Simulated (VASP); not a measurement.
Crystal: Ti2BN.

```xyz
4
Lattice="2.7901 0.0000 0.0000 0.0000 2.7901 0.0000 0.0000 0.0000 6.0763" Properties=species:S:1:pos:R:3 pbc="T T T"
Ti    1.3950    1.3950    1.3142
Ti    1.3950    1.3950    4.7621
B     0.0000    0.0000    3.0381
N     0.0000    0.0000    0.0000
```

The cell was built by a generator and needn't be a form met in nature.

| Quantity | Value |
| --- | --- |
| Program | VASP 6.6.1 |
| Task | relaxation of cell and atoms |
| Functional | PBE |
| Potentials or basis | VASP PAW PBE potentials, release 64 (Ti_sv, B, N) |
| Cutoff | 520 eV |
| k mesh | 6 × 6 × 3 |
| Occupations | gaussian, width 0.15 eV |
| Spin | no spin polarisation |

At the start: pressure -24.3 GPa; volume 11.83 Å³/atom.

**Question.** Where does the relaxation end?

**Answer.** Over 7 steps the energy falls by 177.5 meV/atom and the volume is 10.01 Å³/atom (-15.4 %); space group P4/mmm (No. 123, to 0.05 Å).

The path:
```csv
step,energy change (eV),largest force (eV/Å),pressure (GPa),volume (Å³)
1,0.0000,0.6754,-24.33,47.30
2,-0.3583,0.5098,28.65,36.01
3,-0.6926,0.6201,1.17,40.10
4,-0.7055,0.1642,-0.76,40.24
5,-0.7088,0.0711,-0.63,40.20
6,-0.7088,0.0774,-0.53,40.19
7,-0.7101,0.0308,-0.11,40.04
```

Final structure:
```
Ti B N
1.0
     2.60938    0.00000    0.00000
     0.00000    2.60938    0.00000
     0.00000    0.00000    5.88037
Ti B N
2 1 1
Cartesian
  1.3047 1.3047 1.3157
  1.3047 1.3047 4.5647
  2.6094 0.0000 2.9402
  2.6094 0.0000 0.0000
```

Caveat: the k mesh is coarse (spacing up to 0.38 Å⁻¹), so the values aren't converged; the volume moved by over 15 % at a fixed basis, so the end points are rough.

The PBE cell relaxation behind this (4 atoms in its input) needed 70 s on one MPI rank of Intel Xeon Platinum 8559C (Emerald Rapids). Launch command: `mpirun -np 1 vasp_std > vasp.out`. The host was shared with other jobs, which can slow a run.
